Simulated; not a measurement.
**Ag started in the widest void in diamond Si, 65 atoms, charge +2**

Level of theory: DFT, PBEsol, PAW, plane waves.

Command:

```sh
dft run in.yaml --threads 8 --pin off --max-ram 118750MiB --runs-dir r --events-out ev --progress --plain --backend cuda --devices 0, --max-vram 170GiB
```

The input less its lattice and atoms (starting moments on atoms near the defect: 1 μB in all):

```yaml
crystal:
  symmetry: { detect: false }
kpoints:
  mp_grid: { grid: [1, 1, 1], shift: [0.25, 0.25, 0.25] }
hamiltonian:
  xc: pbesol
total_charge: 2
magnetization:
  spin_polarized: true
scf:
  occupations: { method: fermi_dirac, width: 0.01 }
relax:
  f_tol: 0.03
  max_steps: 80
  escape_saddle: false
  adjacent_minimum: "off"
output:
  forces: true
  eigenvalues: true
  populations: true
  charged_corrections: { epsilon: 11.7 }
```

Start:

```
Si Ag
1.0
    10.86558    0.00000    0.00000
     0.00000   10.86558    0.00000
     0.00000    0.00000   10.86558
Si Ag
64 1
Direct
  0.99950 0.00161 0.99933
  0.99865 0.00348 0.50013
  0.99941 0.50141 0.99982
  0.00149 0.49857 0.50019
  0.50300 0.00082 0.00119
  0.49989 0.99853 0.50375
  0.50170 0.49896 0.00170
  0.50158 0.49879 0.50341
  0.12461 0.12694 0.12369
  0.12443 0.12610 0.62866
  0.12655 0.62373 0.12289
  0.12372 0.62317 0.62587
  0.62583 0.12170 0.12334
  0.62786 0.12094 0.62561
  0.62278 0.62336 0.13153
  0.62248 0.62233 0.62149
  0.25053 0.24850 0.00011
  0.25123 0.24821 0.49854
  0.24975 0.75100 0.00012
  0.24779 0.75166 0.50319
  0.75243 0.25234 0.99882
  0.74876 0.25040 0.50036
  0.75107 0.74922 0.99922
  0.75042 0.75111 0.49798
  0.37515 0.37765 0.12825
  0.37522 0.37522 0.62662
  0.37521 0.87706 0.12479
  0.37564 0.87272 0.62156
  0.87485 0.37435 0.12894
  0.87460 0.37574 0.62600
  0.87361 0.87469 0.12155
  0.87403 0.87899 0.62505
  0.25112 0.00288 0.25098
  0.24868 0.00247 0.74843
  0.24998 0.49555 0.25022
  0.25074 0.50268 0.74775
  0.74851 0.99777 0.24890
  0.75460 0.99773 0.75011
  0.74952 0.49877 0.25213
  0.75019 0.50390 0.75030
  0.37453 0.12411 0.37481
  0.37262 0.12315 0.87534
  0.37226 0.62818 0.37464
  0.37236 0.62492 0.87605
  0.87187 0.12259 0.37445
  0.87264 0.12311 0.87442
  0.87668 0.62841 0.37730
  0.87332 0.62326 0.87507
  0.00263 0.24641 0.25004
  0.99893 0.25063 0.74909
  0.99969 0.75026 0.25245
  0.00162 0.74677 0.75106
  0.49999 0.25273 0.25101
  0.49966 0.25011 0.75066
  0.50059 0.74926 0.24930
  0.49871 0.75059 0.74996
  0.12528 0.37422 0.37358
  0.12556 0.37378 0.87214
  0.12194 0.87470 0.37614
  0.12422 0.87597 0.87381
  0.62961 0.37404 0.37490
  0.62587 0.37476 0.87465
  0.62432 0.87800 0.37390
  0.62503 0.87594 0.87197
  0.37562 0.37235 0.37240
```

Steps:

| step | energy less the first (eV) | largest force component (eV/Å) |
| --- | --- | --- |
| start | 0.000 | 2.201 |
| 1 | -1.254 | 0.583 |
| 2 | -1.321 | 0.132 |
| 3 | -1.342 | 0.076 |
| 4 | -1.344 | 0.073 |
| 5 | -1.347 | 0.004 |

A structure on the way, about -1.25 eV from the start:

```
Si Ag
1.0
    10.86558    0.00000    0.00000
     0.00000   10.86558    0.00000
     0.00000    0.00000   10.86558
Si Ag
64 1
Direct
  0.99950 0.99938 0.99985
  0.99843 0.99881 0.49994
  0.99847 0.49989 0.99870
  0.00014 0.50113 0.50131
  0.50067 0.99853 0.99861
  0.50185 0.99877 0.50192
  0.50174 0.50163 0.99982
  0.50709 0.50572 0.50788
  0.12366 0.12460 0.12405
  0.12012 0.12083 0.63014
  0.12032 0.62936 0.11945
  0.12435 0.62503 0.62671
  0.62810 0.12018 0.11950
  0.62582 0.12384 0.62646
  0.62509 0.62551 0.12617
  0.62925 0.63008 0.62935
  0.24850 0.24794 0.99930
  0.24476 0.24404 0.50483
  0.25021 0.75184 0.99883
  0.24813 0.75153 0.50215
  0.75169 0.25077 0.99870
  0.75066 0.24845 0.50111
  0.75054 0.74998 0.00054
  0.75206 0.75190 0.49907
  0.37454 0.37598 0.12162
  0.37627 0.37518 0.62918
  0.37588 0.87448 0.12429
  0.37487 0.87484 0.62404
  0.87439 0.37535 0.12538
  0.87521 0.37486 0.62559
  0.87438 0.87457 0.12388
  0.87473 0.87548 0.62715
  0.25001 0.99919 0.24839
  0.24975 0.99905 0.75077
  0.24383 0.50313 0.24299
  0.24995 0.50146 0.75065
  0.75033 0.99853 0.24943
  0.75180 0.99900 0.75072
  0.75076 0.50109 0.24983
  0.75201 0.50049 0.75182
  0.37412 0.12091 0.37548
  0.37383 0.12395 0.87553
  0.37310 0.62906 0.37500
  0.37418 0.62594 0.87577
  0.87431 0.12364 0.37484
  0.87425 0.12378 0.87540
  0.87589 0.62698 0.37560
  0.87390 0.62576 0.87582
  0.99932 0.24771 0.24812
  0.99888 0.25014 0.75123
  0.99962 0.75107 0.25058
  0.00006 0.74899 0.75097
  0.50552 0.24550 0.24428
  0.50130 0.24860 0.75217
  0.50137 0.74953 0.24909
  0.49893 0.75191 0.75153
  0.12079 0.37511 0.37372
  0.12418 0.37484 0.87462
  0.12374 0.87506 0.37495
  0.12332 0.87496 0.87469
  0.63010 0.37460 0.37538
  0.62517 0.37516 0.87568
  0.62517 0.87542 0.37425
  0.62611 0.87454 0.87446
  0.37562 0.37375 0.37242
```

End:

```xyz
65
Lattice="10.8656 0.0000 0.0000 0.0000 10.8656 0.0000 0.0000 0.0000 10.8656" Properties=species:S:1:pos:R:3 pbc="T T T"
Si   10.8642   10.8572   10.8620
Si   10.8550   10.8462    5.4183
Si   10.8543    5.4127   10.8509
Si    0.0016    5.4365    5.4418
Si    5.4219   10.8475   10.8530
Si    5.4473   10.8555    5.4444
Si    5.4464    5.4382   10.8620
Si    5.5365    5.5213    5.5298
Si    1.3473    1.3501    1.3509
Si    1.2894    1.2991    6.8456
Si    1.2852    6.8536    1.2923
Si    1.3558    6.7919    6.7936
Si    6.8300    1.3058    1.3032
Si    6.7936    1.3538    6.7960
Si    6.7928    6.7936    1.3564
Si    6.8648    6.8716    6.8704
Si    2.7051    2.6958   10.8556
Si    2.6429    2.6292    5.5064
Si    2.7262    8.1588   10.8507
Si    2.7117    8.1513    5.4442
Si    8.1603    2.7194   10.8560
Si    8.1607    2.7013    5.4465
Si    8.1540    8.1454    0.0020
Si    8.1732    8.1658    5.4241
Si    4.0595    4.0769    1.3092
Si    4.0830    4.0762    6.8370
Si    4.0701    9.5037    1.3586
Si    4.0712    9.5087    6.7896
Si    9.5003    4.0730    1.3590
Si    9.5060    4.0754    6.7895
Si    9.4985    9.5118    1.3560
Si    9.5104    9.5100    6.7992
Si    2.7057   10.8511    2.7021
Si    2.7256   10.8497    8.1587
Si    2.6340    5.5088    2.6273
Si    2.7130    5.4379    8.1556
Si    8.1579   10.8530    2.7231
Si    8.1548   10.8612    8.1516
Si    8.1594    5.4395    2.7088
Si    8.1721    5.4195    8.1692
Si    4.0643    1.3086    4.0763
Si    4.0697    1.3568    9.5043
Si    4.0787    6.8361    4.0772
Si    4.0713    6.7890    9.5093
Si    9.5001    1.3569    4.0736
Si    9.5005    1.3565    9.5104
Si    9.5059    6.7890    4.0758
Si    9.5089    6.7978    9.5107
Si   10.8563    2.6952    2.7015
Si   10.8520    2.7199    8.1649
Si   10.8500    8.1621    2.7248
Si    0.0059    8.1441    8.1499
Si    5.4969    2.6422    2.6497
Si    5.4499    2.6997    8.1596
Si    5.4490    8.1532    2.7066
Si    5.4253    8.1677    8.1727
Si    1.3074    4.0700    4.0640
Si    1.3575    4.0726    9.5036
Si    1.3573    9.5034    4.0731
Si    1.3515    9.5085    9.5045
Si    6.8343    4.0812    4.0856
Si    6.7871    4.0752    9.5087
Si    6.7873    9.5086    4.0749
Si    6.7970    9.5116    9.5133
Ag    4.0731    4.1096    4.0969
```

The calculation finished and met its thresholds.

Time: 5.5 s of wall time on one NVIDIA GB200 with 8 processor threads, on a host shared with other runs; peak host memory 1.9 GiB.

Problem. How much energy did the relaxation gain, and which atom moved most?

Solution. 1.35 eV in 5 steps, from a start with small random displacements (neighbours that lie too close to an added atom are first pushed off); atom 16 (Si) moved 0.19 Å, the median atom 0.04 Å (drift of the whole cell removed).

The moment started at 1 μB and ended at 0.6 μB; no other spin state is shown. The one k point has no symmetry partners, which can distort the end along one axis.
